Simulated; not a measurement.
**YTaS2: start and end of a relaxation**

The cell of YTaS2 is invented: Y between sheets of the NbS2 type, stage 1 (P-6m2, No. 187) (host TaS2; sites filled 1 of 1). A sheet's type names the database crystal that the layer was cut from. Lengths were set from tabulated atomic sizes, so they are only a guess.

start.cif

```cif
data_structure
_symmetry_space_group_name_H-M 'P 1'
_symmetry_Int_Tables_number 1
_cell_length_a 3.4043
_cell_length_b 3.4043
_cell_length_c 7.8520
_cell_angle_alpha 90.000
_cell_angle_beta 90.000
_cell_angle_gamma 120.000
_cell_volume 78.81
loop_
_atom_site_label
_atom_site_type_symbol
_atom_site_fract_x
_atom_site_fract_y
_atom_site_fract_z
_atom_site_occupancy
Y1 Y 0.33333 0.66667 0.50000 1
Ta1 Ta 0.66667 0.33333 0.00000 1
S1 S 0.00000 0.00000 0.20298 1
S2 S 0.00000 0.00000 0.79702 1
```

Method: DFT PBE, scalar-relativistic, plane waves, PAW. Cutoff 420 eV, Gaussian smearing, Γ-centred meshes. Cell and atoms relax on a converged mesh. In metals the finer mesh still leaves noise of several meV/atom or more. The steps can't lower the symmetry of their start. No spin polarisation.

end.cif

```cif
data_structure
_symmetry_space_group_name_H-M 'P 1'
_symmetry_Int_Tables_number 1
_cell_length_a 3.4064
_cell_length_b 3.4064
_cell_length_c 7.4689
_cell_angle_alpha 90.000
_cell_angle_beta 90.000
_cell_angle_gamma 120.000
_cell_volume 75.05
loop_
_atom_site_label
_atom_site_type_symbol
_atom_site_fract_x
_atom_site_fract_y
_atom_site_fract_z
_atom_site_occupancy
Y1 Y 0.33333 0.66667 0.50000 1
Ta1 Ta 0.66667 0.33333 0.00000 1
S1 S 0.00000 0.00000 0.21168 1
S2 S 0.00000 0.00000 0.78832 1
```

The symmetry stays P-6m2 (No. 187). The volume per atom shrinks by 4.8 %, from 19.7 to 18.8 Å³. The shortest distance goes from 2.53 Å (Ta–S) to 2.52 Å (Ta–S).

```yaml
Volume_per_atom: 18.76 Å³
Density: 7.39 g/cm³
Formation_energy: −1.04 eV/atom
Gap_on_the_15×15×6_mesh_of_the_4-atom_cell: 0 eV (a metal)
```

The zero of energy is the elements' standard structures at the same level; no fitted shifts are applied. It lies below the elements, which doesn't yet make it stable against other compounds or structures.

The last run used Gaussian smearing of 0.10 eV. These runs have no spin–orbit coupling, which can matter for Ta. The reference form of S is held partly by dispersion forces, which this level lacks. A structure relaxed within its symmetry needn't be a true minimum. In all, the 3 runs took 93 s on 1 thread of Intel(R) Xeon(R) 6975P-C (Granite Rapids) (shared host).
